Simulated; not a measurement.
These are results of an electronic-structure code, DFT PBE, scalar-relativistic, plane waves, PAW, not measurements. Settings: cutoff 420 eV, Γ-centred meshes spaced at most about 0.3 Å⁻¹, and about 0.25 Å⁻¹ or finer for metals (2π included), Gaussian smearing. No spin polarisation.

These are static total energies at zero pressure.

Question: Which of these relaxed structures of Li₂Ge₄N is the lowest in energy?
A. Space group P4/mmm (No. 123), tetragonal, a = 3.930 Å, c = 7.285 Å. Li has 2 N at 1.96 Å, 4 Ge at 2.77 Å, 4 Li at 2.78 Å and 4 Ge at 3.10 Å; Ge on its first site is surrounded by 1 N at 1.95 Å, 4 Li at 2.77 Å and 4 Ge at 2.81 Å; around Ge on its second site lie 1 Ge at 2.49 Å, 4 Ge at 2.81 Å and 4 Li at 3.10 Å; around N lie 2 Ge at 1.95 Å and 4 Li at 1.96 Å.
B. Space group R-3m (No. 166), trigonal, a = 4.272 Å, c = 22.975 Å. Around Li lie 3 N at 2.51 Å, 3 Li at 2.62 Å and 4 Ge at 2.88–3.03 Å; Ge on its first site has 1 N at 1.93 Å, 3 Ge at 2.55 Å and 3 Li at 2.88 Å; Ge on its second site is surrounded by 4 Ge at 2.49–2.55 Å; N has 2 Ge at 1.93 Å and 6 Li at 2.51 Å.

Answer: A. The other, B, lies 110 meV/atom higher. Counting Ge or Li atoms around N (for each partner element, those within 1.25 times its shortest distance or 1.15 times the sum of covalent radii, where it is the nearest in units of that sum or under 1.3; a plus sign parts groups by distance over the sum of covalent radii): A has N 6; B has N 2+6. A holds Ge–Ge pairs (shortest 2.49 Å); B holds Ge–Ge nets (shortest 2.49 Å). Both come from invented guesses.

Cells relaxed within their symmetry can be saddle points. Some structure types and database cells were kept out of the candidates from the start, so a known form may be missing.
